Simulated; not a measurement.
Level of theory: DFT PBE, scalar-relativistic, plane waves, PAW. Cutoff 420 eV, Γ-centred meshes of about 0.25 Å⁻¹ or finer for metals and 0.3 Å⁻¹ for insulators (2π included), Gaussian smearing. Collinear spin where magnetic atoms keep a moment.

Relaxed structures of CaRu₂O₅, with energies over the first row. Coordination counts O atoms around Ca and Ru (those within 1.25 times the shortest such distance or 1.15 times the sum of covalent radii; a plus sign parts nearer from farther groups; the shortest distance is added where it is long for a bond).

```csv
#,form,sites,V (Å³/atom),coordination,ΔE (meV/atom),moments
1,P4/mmm,"Ca 1d; Ru 2f; O 1c, 4i",13.6,"Ca 8, Ru 2+2",0,ferromagnetic moments up to 0.4 μB
2,P6/mmm,"Ca 1a; Ru 2c; O 3f, 2d",17.7,"Ca 6 from 3.3 Å, Ru 5",512,ferromagnetic moments up to 0.2 μB
```

A further structure, relaxed alike (no moments):

```
Ca Ru O
1.0
     5.28725    0.00000    0.00000
    -2.64363    4.57889    0.00000
     0.00000    0.00000    6.67004
Ca Ru O
1 2 5
Direct
  0.00000 0.00000 0.50000
  0.33333 0.66667 0.31987
  0.66667 0.33333 0.68013
  0.33333 0.66667 0.06901
  0.66667 0.33333 0.93099
  0.50000 0.00000 0.50000
  0.00000 0.50000 0.50000
  0.50000 0.50000 0.50000
```

Q: Place it among the others.

A: It falls between rows 1 and 2, 334 meV/atom above row 1, with space group P-3m1 (No. 164) and 20.2 Å³/atom. Counting O atoms around Ca and Ru, this cell has Ca 6, Ru 1+3 and row 1 has Ca 8, Ru 2+2. Ca has 6 O at 2.64 Å and 6 Ru at 3.28 Å; Ru is surrounded by 1 O at 1.67 Å, 3 O at 1.94 Å and 3 Ca at 3.28 Å; around O on a site of symmetry 3m lies 1 Ru at 1.67 Å; O on a site of symmetry 2/m is surrounded by 2 Ru at 1.94 Å, 2 Ca at 2.64 Å and 4 O at 2.64 Å.

No dispersion correction is applied, so the spacing and binding between layers, chains or molecules are poorly described (P-3m1), and this can change margins and order among such cells. The magnetic state reached may not be the lowest. Trial moments fell under 0.15 μB along the way in P-3m1; another start might hold them. Row 1 has imaginary phonons (to 96i cm⁻¹), so it is a saddle point at this level. A kick in its own cell came back all the same. Other cells relaxed within their symmetry can be saddle points. Some candidate types were left out of the draw beforehand, so a known form may be missing.

Wall-clock times, where recorded: PBE cell relaxation (4 runs, 8 atoms), 19 s to 3.6 min each on one thread; PBE phonon run, 15 min on 3 threads. They ran on Intel Xeon Platinum 8488C (Sapphire Rapids). Launch command of the longest: `dft run input.yaml --threads 3 --pin off --max-ram 7680MiB --backend cpu --events-out ev --progress --plain --runs-dir out`. Each time covers all that its run computed. The hosts were shared with other jobs. The program was a development build.
